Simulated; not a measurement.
Computed with DFT PBE, scalar-relativistic, plane waves, PAW. All cells share a 420 eV cutoff and Γ-centred k meshes spaced at most about 0.3 Å⁻¹ (about 0.25 or finer for metals, 2π included). No spin polarisation.

These are static total energies at zero pressure.

Two relaxed structures of Zr3SiO:

A.

```cif
data_structure
_symmetry_space_group_name_H-M 'P4/mmm'
_symmetry_Int_Tables_number 123
_cell_length_a 3.0584
_cell_length_b 3.0584
_cell_length_c 10.1855
_cell_angle_alpha 90.000
_cell_angle_beta 90.000
_cell_angle_gamma 90.000
_cell_volume 95.27
loop_
_atom_site_label
_atom_site_type_symbol
_atom_site_symmetry_multiplicity
_atom_site_Wyckoff_symbol
_atom_site_fract_x
_atom_site_fract_y
_atom_site_fract_z
_atom_site_occupancy
Zr1 Zr 1 a 0.00000 0.00000 0.00000 1
Zr2 Zr 2 g 0.00000 0.00000 0.32419 1
Si1 Si 1 d 0.50000 0.50000 0.50000 1
O1 O 1 c 0.50000 0.50000 0.00000 1
```

B.

```cif
data_structure
_symmetry_space_group_name_H-M 'Pm-3m'
_symmetry_Int_Tables_number 221
_cell_length_a 4.3948
_cell_length_b 4.3948
_cell_length_c 4.3948
_cell_angle_alpha 90.000
_cell_angle_beta 90.000
_cell_angle_gamma 90.000
_cell_volume 84.88
loop_
_atom_site_label
_atom_site_type_symbol
_atom_site_symmetry_multiplicity
_atom_site_Wyckoff_symbol
_atom_site_fract_x
_atom_site_fract_y
_atom_site_fract_z
_atom_site_occupancy
Zr1 Zr 3 c 0.50000 0.00000 0.50000 1
Si1 Si 1 a 0.00000 0.00000 0.00000 1
O1 O 1 b 0.50000 0.50000 0.50000 1
```

Task: Which would you expect to be lower, and how large is the difference?

Result: B is lower, by 283 meV/atom. A has space group P4/mmm (No. 123), 19.1 Å³/atom and no gap on its mesh; B has the antiperovskite type, space group Pm-3m (No. 221), 17.0 Å³/atom and no gap. Counting Si or Zr atoms around O (for each partner element, those within 1.25 times its shortest distance or 1.15 times the sum of covalent radii, where it is the nearest in units of that sum or under 1.3), A has O 4 and B has O 6. The denser one is the lower, and pressure would at first widen the difference. Both come from invented guesses.

Cells relaxed within their symmetry can be saddle points.
